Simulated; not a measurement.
**What a trial cell of Si4Ge3 relaxes into**

Method: DFT PBE, scalar-relativistic, plane waves, PAW. Cutoff 420 eV, Gaussian smearing, Γ-centred meshes. Cell and atoms relax first on a coarse mesh, the cell is then made exact in the group found at 0.06 to 0.08 Å, and last on a converged mesh; the steps can't lower the symmetry of their start. No spin polarisation.

A trial structure of Si4Ge3 was built thus: species swapped into a database cell of Te4Pt3 (R-3m, No. 166), with Si on the Te sites and Ge on the Pt sites. Lengths were set from tabulated atomic sizes, so they are only a guess.

```yaml
crystal:
  lattice:
    - [1.71468, 0.98997, 10.14418]
    - [-1.71468, 0.98997, 10.14418]
    - [0.00000, -1.97994, 10.14418]
  atoms:
    - { symbol: Si, position: [0.44300, 0.44300, 0.44300] }
    - { symbol: Si, position: [0.55700, 0.55700, 0.55700] }
    - { symbol: Si, position: [0.29500, 0.29500, 0.29500] }
    - { symbol: Si, position: [0.70500, 0.70500, 0.70500] }
    - { symbol: Ge, position: [0.00000, 0.00000, 0.00000] }
    - { symbol: Ge, position: [0.14600, 0.14600, 0.14600] }
    - { symbol: Ge, position: [0.85400, 0.85400, 0.85400] }
```

Formation energies are uncorrected and refer to the elements' standard structures at the same level.

Problem. Where does the relaxation end?

Solution. The symmetry stays R-3m (No. 166). The volume per atom grows by 21.2 %, from 14.8 to 17.9 Å³. The shortest distance goes from 2.27 Å (Si–Ge) to 2.47 Å (Si–Si). Conventional cell: a = 3.670 Å, c = 32.199 Å. Si on its first site has 3 Si at 2.47 Å and 3 Ge at 2.64 Å; Si on its second site has 3 Si at 2.47 Å and 3 Ge at 2.68 Å; around Ge on a site of symmetry -3m lie 6 Si at 2.68 Å; Ge on a site of symmetry 3m has 3 Si at 2.64 Å and 3 Ge at 2.76 Å.

```
Si Ge
1.0
     1.83484    1.05935   10.73309
    -1.83484    1.05935   10.73309
     0.00000   -2.11870   10.73309
Si Ge
4 3
Direct
  0.42365 0.42365 0.42365
  0.57635 0.57635 0.57635
  0.28232 0.28232 0.28232
  0.71768 0.71768 0.71768
  0.00000 0.00000 0.00000
  0.13928 0.13928 0.13928
  0.86072 0.86072 0.86072
```

Problem. Give its energy and gap.

Solution. The formation energy is +0.31 eV/atom and the gap on the 12×12×12 mesh of the 7-atom cell is 0 eV (a metal).

It can't be a ground state, since the elements alone are lower.

The last run used Gaussian smearing of 0.10 eV. A structure relaxed within its symmetry needn't be a true minimum. Another cell of the same search, in R-3, lies 297 meV/atom lower, so this cell isn't the stable form at this level.

Run times: 3 of the runs behind this (PBE cell relaxation; inputs of 7 to 14 atoms) took 52 s to 4.8 min of wall time each, on one thread of Intel Xeon Platinum 8259CL (Skylake/Cascade Lake). Launch command: `dft run input.yaml --threads 1 --pin off --max-ram 2560MiB --backend cpu --events-out ev --progress --plain --runs-dir out`. The hosts were shared, so the times are rough. The program was a development build.
